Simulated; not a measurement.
# Electron–phonon coupling and T_c of Ir (computed with an electronic-structure code)

Space group Fm-3m (No. 225), 1 atom in the cell of the first input below: a = 2.709 Å, b = 2.709 Å, c = 2.709 Å, α = 60.00°, β = 60.00°, γ = 60.00°.

The cell was built from a prototype of a structure type listed for this element, relaxed without spin–orbit coupling to zero pressure (pressure 0.0 GPa with this functional, without spin–orbit coupling). Functional: PBEsol.

Input:

```yaml
crystal:
  lattice:
    - [0.0, 1.9155617481, 1.9155617481]
    - [1.9155617481, 0.0, 1.9155617481]
    - [1.9155617481, 1.9155617481, 0.0]
  atoms:
    - { symbol: Ir, position: [0.0, 0.0, 0.0] }
basis:
  ecutwfc: 420
  ecutrho_ratio: 4
kpoints:
  mp_grid: { grid: [18, 18, 18] }
hamiltonian:
  xc: pbesol
scf:
  occupations: { method: methfessel_paxton, width: 0.2 }
output: {}
phonons:
  supercell: [3, 3, 3]
  qpath:
    path:
      - [[0.0, 0.0, 0.0], [0.5, 0.0, 0.5], [0.625, 0.25, 0.625]]
      - [[0.375, 0.375, 0.75], [0.0, 0.0, 0.0], [0.5, 0.5, 0.5], [0.5, 0.25, 0.75], [0.5, 0.0, 0.5]]
    npoints: 6
  electrical_resistivity: { mesh: [36, 36, 36], temperatures: [50, 100, 200, 300, 500] }
  superconductivity: { mesh: [36, 36, 36], eliashberg_equations: false }
```

```bash
dft run input.yaml --threads 8 --pin off --max-ram 15360MiB --backend cpu --events-out ev --progress --plain --runs-dir out
```

Time: 3.8 min on 8 threads of Arm Neoverse V1 (shared host), peak memory 6.8 GiB.

On the finest mesh λ = 0.4061, ω_log = 18.263 meV, N(E_F) = 0.447 states per eV, spin and cell. λ by mesh: 36×36×36 0.406, 18×18×18 0.385, 9×9×9 0.390.

Q: What T_c does McMillan's formula in the Allen–Dynes form give for μ* = 0.10?

A: T_c = (ω_log/1.2) exp[−1.04(1+λ)/(λ − μ*(1+0.62λ))] = (211.93 K/1.2) × exp(−1.4623/0.2809) = 0.97 K. λ still moved by 5 % between the two finest meshes, so T_c isn't settled to the digits shown. By mesh, finest first, the same formula gives 0.97, 0.70, 0.77 K.

| μ* | McMillan (K) | Allen–Dynes with strong-coupling factors (K) |
| --- | --- | --- |
| 0.08 | 1.48 | 1.51 |
| 0.10 | 0.97 | 0.98 |
| 0.12 | 0.58 | 0.59 |
| 0.13 | 0.43 | 0.44 |
| 0.14 | 0.31 | 0.32 |
| 0.16 | 0.14 | 0.15 |
| 0.20 | 0.01 | 0.01 |

Caveats: no spin-orbit coupling, which matters for these elements; small supercell, couplings not converged in it; with so small a supercell and a typed μ*, T_c can miss a measured one by a factor of two or more; λ is not converged in the mesh, and T_c depends on it steeply.
